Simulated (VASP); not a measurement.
Crystal: GeOs3.

```xyz
4
Lattice="4.0272 0.0000 0.0000 0.0000 4.0272 0.0000 0.0000 0.0000 4.0272" Properties=species:S:1:pos:R:3 pbc="T T T"
Ge    0.0000    0.0000    0.0000
Os    0.0000    2.0136    2.0136
Os    2.0136    0.0000    2.0136
Os    2.0136    2.0136    0.0000
```

The cell was built by a generator and needn't be a form met in nature.

| Quantity | Value |
| --- | --- |
| Program | VASP 6.6.1 |
| Task | relaxation of cell and atoms |
| Functional | RPBE |
| Potentials or basis | VASP PAW PBE potentials, release 64 (Ge_d, Os) |
| Cutoff | 600 eV |
| k mesh | 7 × 7 × 7 |
| Occupations | methfessel-paxton, width 0.1 eV |
| Spin | no spin polarisation |

At the start: pressure -22.1 GPa; volume 16.33 Å³/atom.

How do energy, volume and symmetry change on relaxing?

Over 7 steps the energy falls by 117.2 meV/atom and the volume is 14.79 Å³/atom (-9.4 %); space group Pm-3m (No. 221, to 0.05 Å).

The path:
| step | energy change (eV) | largest force (eV/Å) | pressure (GPa) | volume (Å³) |
| --- | --- | --- | --- | --- |
| 1 | 0.0000 | 0.0000 | -22.05 | 65.31 |
| 2 | 3.5408 | 0.0000 | 126.57 | 46.29 |
| 3 | -0.4645 | 0.0000 | -2.48 | 59.68 |
| 4 | -0.4682 | 0.0000 | -0.93 | 59.32 |
| 5 | -0.4686 | 0.0000 | 0.12 | 59.11 |
| 6 | -0.4686 | 0.0000 | -0.16 | 59.19 |
| 7 | -0.4686 | 0.0000 | 0.06 | 59.15 |

Final structure:
```
Ge Os
1.0
     3.89619    0.00000    0.00000
     0.00000    3.89619    0.00000
     0.00000    0.00000    3.89619
Ge Os
1 3
Direct
  0.00000 0.00000 0.00000
  0.00000 0.50000 0.50000
  0.50000 0.00000 0.50000
  0.50000 0.50000 0.00000
```

Caveat: the PAW data sets were made with another functional, which shifts forces and pressure a little.

The RPBE cell relaxation behind this (4 atoms in its input) took 5.3 min on one MPI rank of AMD EPYC 7571. Launch command: `mpirun -np 1 vasp_std > vasp.out`. The host was shared with other jobs.
